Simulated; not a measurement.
NaGdSe₂ (NaFeO2-type structure)

Level of theory: DFT, PBE+U (U_eff = 6 eV on Gd 4f), scalar-relativistic, collinear spin; plane waves to 420 eV with PAW datasets, 6×6×6 k-mesh, Gaussian smearing of 0.05 eV. The datasets are the program's generated set soft_2.

```yaml
crystal:
  lattice:
    - [2.09664, 1.21049, 7.00648]
    - [-2.09664, 1.21049, 7.00648]
    - [0.00000, -2.42099, 7.00648]
  atoms:
    - { symbol: Na, position: [0.50000, 0.50000, 0.50000] }
    - { symbol: Gd, position: [0.00000, 0.00000, 0.00000] }
    - { symbol: Se, position: [0.25614, 0.25614, 0.25614] }
    - { symbol: Se, position: [0.74386, 0.74386, 0.74386] }
```

This is a trial structure made by placing the elements on a prototype's sites, so it needn't be the stable form.

Magnetic state: ferromagnetic, site spin moments Gd 7.01 μB.

The run above is the reference. The same cell was run again with other input settings; several of them aren't fit for production, so the rows show the settings' effect and aren't properties of the material.

```tsv
keys changed	outcome	ΔE (meV/atom)	P (GPa)	gap on the mesh (eV)	cell moment (μB)	largest force component (eV/Å)	SCF iterations	rough core-seconds	new warnings
none (reference)	converged	0.0	0.0	1.58	7.00	0.009	–	–	–
basis.ecutwfc: 420 → "500 eV"; hamiltonian.hubbard: {"sites": [{"species": "Gd", "l": "f", "u_eff": 6.0}]} → {"sites": [{"species": "Gd", "l": "f", "u_eff": 4.0}], "double_counting": "amf"}; scf.eigensolver.kind: "davidson"	converged	–	-0.2	1.26	7.00	0.049	21	70	–
hamiltonian.dispersion: "d4"	converged	–	-1.5	1.58	7.00	0.000	12	22	–
hamiltonian.xc: "pbe" → "rpbe"	converged	–	1.8	1.67	7.00	0.083	12	22	–
kpoints.mp_grid.grid: [6, 6, 6] → [5, 5, 5]; scf.mixing.algorithm: "anderson"; scf.mixing.beta: 0.05; scf.mixing.ndim: 16	converged	1.6	0.1	1.66	7.00	0.010	19	19	–
```

ΔE is the energy with the smearing extrapolated to zero. It is left out where the change alters the Hamiltonian or the spin treatment. The varied runs start from atomic densities (corrected by the program's trained start where that serves), with the default search for lower states unless a row changes it, while the reference went on from a saved state, so a magnet may end in another state whatever the setting.

(1) What happens with these changes: kpoints.mp_grid.shift: [0.5, 0.5, 0.5]; scf.occupations.method: "gaussian" → "methfessel_paxton"; scf.occupations.width: 0.05 → 0.3; scf.convergence.dr2_threshold: 1e-06?

(2) What happens with these changes: hamiltonian.hubbard: {"sites": [{"species": "Gd", "l": "f", "u_eff": 6.0}]} → {"sites": [{"species": "Gd", "l": "f", "u_eff": 8.0}], "double_counting": "fll"}; hamiltonian.pseudopotentials: {"kind": "paw", "source": "jth"}?

Answers:

(1) outcome converged, ΔE (meV/atom) 0.0, P (GPa) 0.0, gap on the mesh (eV) 1.62, cell moment (μB) 7.00, largest force component (eV/Å) 0.009, SCF iterations 11, rough core-seconds 30, new warnings force scf threshold loose; stress scf threshold loose.

(2) outcome refused, SCF iterations 0, rough core-seconds 0.1.

The pair part of a dispersion correction pulls inward (a three-body part mostly pushes out), and in metals and ionic crystals with large ions it often overbinds.

Around-mean-field double counting counts from each spin's mean occupation, so it hardly shifts a half-filled, fully polarised shell: those rows don't show that a U is idle.

3 further runs (cut off, refused for memory, with changed atoms or starts, or in doubt) are left out.

Of the reference: No spin–orbit coupling, a notable omission for heavy elements. The run wasn't fully tested for a lower electronic state. Site moments are of spin, integrated over atomic spheres.

Hardware used for the timed runs behind this: 2 threads of Arm Neoverse V2. The hosts were shared with other jobs. The program was a development build.
